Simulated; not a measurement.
Here is an unrelaxed guess for Zn2SeS.

```cif
data_structure
_symmetry_space_group_name_H-M 'R3m:H'
_symmetry_Int_Tables_number 160
_cell_length_a 3.8554
_cell_length_b 3.8554
_cell_length_c 37.8384
_cell_angle_alpha 90.000
_cell_angle_beta 90.000
_cell_angle_gamma 120.000
_cell_volume 487.09
loop_
_atom_site_label
_atom_site_type_symbol
_atom_site_symmetry_multiplicity
_atom_site_Wyckoff_symbol
_atom_site_fract_x
_atom_site_fract_y
_atom_site_fract_z
_atom_site_occupancy
Zn1 Zn 3 a 0.33333 0.66667 0.25002 1
Zn2 Zn 3 a 0.66667 0.33333 0.33328 1
Zn3 Zn 3 a 0.33333 0.66667 0.08328 1
Zn4 Zn 3 a 0.00000 0.00000 0.16668 1
Se1 Se 3 a 0.00000 0.00000 0.10416 1
Se2 Se 3 a 0.66667 0.33333 0.27083 1
S1 S 3 a 0.33333 0.66667 0.02075 1
S2 S 3 a 0.33333 0.66667 0.18757 1
```

All numbers below come from DFT PBE, scalar-relativistic, plane waves, PAW. Plane waves to 420 eV, a k mesh through Γ of 6×6×6 on the computed 8-atom cell and Gaussian smearing (0.10 eV); no spin polarisation.

Energies over the elements count from the elements' standard structures at the same level, with no fitted energy shifts.

**Question.** What does a single point on this coarse mesh give?

**Answer.** The pressure is 5.7 GPa (the mean over three directions, positive in compression), the largest force is 0.73 eV/Å, and the energy is −0.71 eV/atom against the elements. The shortest distance is 2.36 Å.

**Question.** How much does it gain on relaxing, and where does it end?

**Answer.** Relaxing gains about 0.04 eV/atom in 7 ionic steps and ends at −0.754 eV/atom on the finer mesh. The symmetry stays R3m (No. 160). The volume per atom grows by 7.6 %, from 20.3 to 21.8 Å³. The shortest distance goes from 2.36 Å (Zn–S and Zn–Se) to 2.36 Å (Zn–S). Conventional cell: a = 3.949 Å, c = 38.808 Å. Zn on its first site is surrounded by 1 S at 2.36 Å and 3 Se at 2.45 Å; Se on its first site has 4 Zn at 2.45–2.49 Å; around S on its first site lie 4 Zn at 2.36–2.39 Å; 5 more sites not described.

The last run used a 12×12×12 mesh for its 8-atom cell and Gaussian smearing of 0.02 eV. The reference forms of S and Se are held partly by dispersion forces, which this level lacks. The relaxation can't lower the symmetry of the start. A later test with randomly moved atoms came back to the same energy, though modes that don't fit the test's cell weren't probed.

Wall time of the runs with 8 atoms in the input, where recorded: PBE single point, 15 s; PBE cell relaxation (2 runs), 82 s to 3.1 min each. They ran on 4 threads of Intel Xeon at 2.5 GHz (Skylake/Cascade Lake). Launch command: `dft run input.yaml --threads 4 --pin off --max-ram 8192MiB --backend cpu --events-out ev --progress --plain --runs-dir out`. The times give a sense of scale, and aren't a controlled comparison. The hosts were shared, and the program was a development build.
